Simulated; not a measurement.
Molecular dynamics on a 1×1×1 supercell (4 atoms) of CuScO2 (ordering on rocksalt), relaxed with r2SCAN. Forces come from PBEsol: a Langevin thermostat at fixed volume, 1700 K, steps of 1 fs. Classical nuclei, no spin polarisation; a few dozen steps show the first response, not equilibrium. The structure comes from a prototype and may be hypothetical.

```yaml
crystal:
  lattice:
    - [1.5884614385, 0.9170986391, 4.9248750173]
    - [-1.5884614385, 0.9170986391, 4.9248750173]
    - [0.0, -1.8341972782, 4.9248750173]
  atoms:
    - { symbol: Cu, position: [1.0, 0.0, 0.0] }
    - { symbol: Sc, position: [0.5, 0.5, 0.5] }
    - { symbol: O, position: [0.2393922638, 0.2393922638, 0.2393922638] }
    - { symbol: O, position: [0.7606077362, 0.7606077362, 0.7606077362] }
kpoints:
  mp_grid: { grid: [6, 6, 6] }
hamiltonian:
  xc: pbesol
scf:
  occupations: { method: fermi_dirac, width: 0.146 }
md:
  ensemble: nvt_langevin
  temperature: 1700
  timestep: 1.0
  n_steps: 40
  initial_velocities: maxwell_boltzmann
  seed: 2821
```

Command: `dft run input.yaml --threads 4 --pin off --max-ram 3686MiB --backend cpu --events-out ev --progress --plain --runs-dir out`. Wall time 98 s on 4 threads of Arm Neoverse V1 (shared host), load about 0.9 per core; peak host memory 0.54 GiB.

```csv
step,t (fs),T (K),free energy F from step 0 (meV/atom),kinetic energy (meV/atom),largest force (eV/Å)
0,0,1275,0.0,164.8,0.01
1,1,1358,0.3,175.5,0.13
2,2,1428,1.4,184.6,0.28
3,3,1355,3.0,175.2,0.43
4,4,1541,5.5,199.1,0.59
5,5,1522,8.8,196.7,0.77
6,6,1357,13.1,175.4,0.96
7,7,1152,17.9,148.9,1.15
8,8,1223,23.1,158.1,1.33
9,9,960,28.3,124.0,1.50
10,10,909,33.3,117.5,1.65
11,11,883,38.3,114.1,1.78
12,12,739,43.7,95.6,1.92
13,13,944,49.3,122.0,2.05
14,14,887,54.6,114.6,2.15
15,15,972,59.1,125.6,2.22
16,16,990,63.1,127.9,2.27
17,17,838,66.3,108.3,2.28
18,18,759,68.7,98.1,2.25
19,19,701,71.1,90.6,2.22
20,20,723,73.5,93.5,2.19
21,21,592,75.2,76.6,2.12
22,22,540,76.6,69.8,2.05
23,23,599,77.8,77.5,1.98
24,24,611,78.9,79.0,1.91
25,25,580,79.5,75.0,1.82
26,26,376,79.0,48.6,1.72
27,27,641,77.1,82.9,1.58
28,28,567,74.6,73.3,1.43
29,29,637,71.8,82.3,1.28
30,30,679,69.1,87.8,1.27
31,31,811,66.5,104.8,1.27
32,32,930,64.1,120.2,1.27
33,33,892,62.5,115.3,1.27
34,34,909,61.4,117.5,1.27
35,35,794,60.5,102.6,1.25
36,36,720,60.4,93.0,1.24
37,37,737,61.0,95.3,1.24
38,38,689,61.4,89.1,1.22
39,39,630,61.1,81.5,1.19
40,40,567,60.3,73.2,1.30
```

The temperature starts at 1275 K, is lowest at step 26 (376 K, 26 fs) and ends at 567 K. The thermostat hasn't had time to restore it. The atoms start on their lattice sites with kinetic energy alone, so much of it first passes into potential energy. The first value is 3/4 of the setting, since velocities are drawn without the motion of the centre of mass and T is counted over all atoms. By the last step the atoms have moved 0.20 Å in the root mean square, the drift of the whole cell taken out, 0.28 Å at most.

Positions (Å) and forces (eV/Å) at step 40:
```
Cu   1.599   0.958   5.156    -0.395   0.030  -0.941
Sc   0.159  -0.004   7.318    -0.466  -0.639   1.029
O    0.116  -0.099   3.423    -0.154   0.064   0.065
O   -0.107  -0.190  11.101     1.014   0.545  -0.152
```
